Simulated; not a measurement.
A trial structure of LiBH₄ was built thus: 4-connected net, bridging atoms on its edges, bridges bent (Pnma, No. 62). Its size is a rough estimate.

```yaml
crystal:
  lattice:
    - [7.15417, 0.00000, 0.00000]
    - [0.00000, 4.37030, 0.00000]
    - [0.00000, 0.00000, 7.34602]
  atoms:
    - { symbol: Li, position: [0.82107, 0.75000, 0.40954] }
    - { symbol: Li, position: [0.67893, 0.25000, 0.90954] }
    - { symbol: Li, position: [0.32107, 0.75000, 0.09046] }
    - { symbol: Li, position: [0.17893, 0.25000, 0.59046] }
    - { symbol: B, position: [0.82107, 0.25000, 0.59046] }
    - { symbol: B, position: [0.67893, 0.75000, 0.09046] }
    - { symbol: B, position: [0.32107, 0.25000, 0.90954] }
    - { symbol: B, position: [0.17893, 0.75000, 0.40954] }
    - { symbol: H, position: [0.82746, 0.98476, 0.51619] }
    - { symbol: H, position: [0.32746, 0.51524, 0.98381] }
    - { symbol: H, position: [0.82746, 0.51524, 0.51619] }
    - { symbol: H, position: [0.32746, 0.98476, 0.98381] }
    - { symbol: H, position: [0.75354, 0.75000, 0.27581] }
    - { symbol: H, position: [0.24646, 0.25000, 0.72419] }
    - { symbol: H, position: [0.05074, 0.75000, 0.41451] }
    - { symbol: H, position: [0.94926, 0.25000, 0.58549] }
    - { symbol: H, position: [0.74646, 0.25000, 0.77581] }
    - { symbol: H, position: [0.25354, 0.75000, 0.22419] }
    - { symbol: H, position: [0.55074, 0.75000, 0.08549] }
    - { symbol: H, position: [0.67254, 0.01524, 0.01619] }
    - { symbol: H, position: [0.17254, 0.48476, 0.48381] }
    - { symbol: H, position: [0.67254, 0.48476, 0.01619] }
    - { symbol: H, position: [0.17254, 0.01524, 0.48381] }
    - { symbol: H, position: [0.44926, 0.25000, 0.91451] }
```

Computed with DFT PBE, scalar-relativistic, plane waves, PAW. Cutoff 420 eV, Gaussian smearing, Γ-centred meshes. Cell and atoms relax first on a coarse mesh and then on a converged one. In between, the cell is made exact in the group found at 0.06 Å. The steps can't lower the symmetry of their start. No spin polarisation.

A guess keeps its type if space group and coordination stay and the shape of the cell changes little (axis ratios within about 15 %, angles within 6°); the volume may change.

Q: Does this structure survive the relaxation?

A: It doesn't keep its type. The symmetry stays Pnma (No. 62). The volume per atom shrinks by 6.9 %, from 9.6 to 8.9 Å³. The shortest distance goes from 0.92 Å (B–H) to 1.22 Å (B–H). Counting neighbours within 15 % of an atom's shortest distance, the start has B 1, H 1/2, Li 1 and the end B 4, H 1, Li 9. In detail, at the end around Li lie 3 H at 2.00 Å, 6 H at 2.15–2.27 Å, 1 B at 2.33 Å and 3 B at 2.51–2.55 Å; B has 4 H at 1.22–1.23 Å, 1 Li at 2.33 Å and 3 Li at 2.51–2.55 Å; H on a site of symmetry 1 has 1 B at 1.23 Å, 3 H at 1.97–2.01 Å, 1 Li at 2.00 Å and 1 Li at 2.25 Å; 2 more sites not described.

```cif
data_structure
_symmetry_space_group_name_H-M 'Pnma'
_symmetry_Int_Tables_number 62
_cell_length_a 7.4672
_cell_length_b 4.3931
_cell_length_c 6.5170
_cell_angle_alpha 90.000
_cell_angle_beta 90.000
_cell_angle_gamma 90.000
_cell_volume 213.78
loop_
_atom_site_label
_atom_site_type_symbol
_atom_site_symmetry_multiplicity
_atom_site_Wyckoff_symbol
_atom_site_fract_x
_atom_site_fract_y
_atom_site_fract_z
_atom_site_occupancy
Li1 Li 4 c 0.84568 0.75000 0.38821 1
B1 B 4 c 0.81957 0.25000 0.58458 1
H1 H 8 d 0.72220 0.02556 0.58711 1
H2 H 4 c 0.58825 0.75000 0.24071 1
H3 H 4 c 0.08704 0.75000 0.56970 1
```

Formation energies are uncorrected and refer to the elements' standard structures at the same level (H₂ as a molecule).

Q: At what energy does it end?

A: −0.338 eV/atom. It lies below the elements, which doesn't yet make it stable against other compounds or structures.

The last run used a 4×6×4 mesh (in the run's order of axes) for its 24-atom cell and Gaussian smearing of 0.02 eV. With hydrogen, zero-point motion can shift formation energies by some tens of meV/atom. A later test with randomly moved atoms came back to the same energy, though modes that don't fit the test's cell weren't probed.

In counts of neighbours, a slash parts the counts of unlike sites.

Wall time of the runs with 24 atoms in the input, where recorded: PBE single point, 13 s; PBE cell relaxation (2 runs), 2.3 to 6.8 min each. They ran on one thread of Arm Neoverse V1. Launch command: `dft run input.yaml --threads 1 --pin off --max-ram 2560MiB --backend cpu --events-out ev --progress --plain --runs-dir out`. Each time covers all that its run computed. The hosts were shared, so the times are rough. The program was a development build.
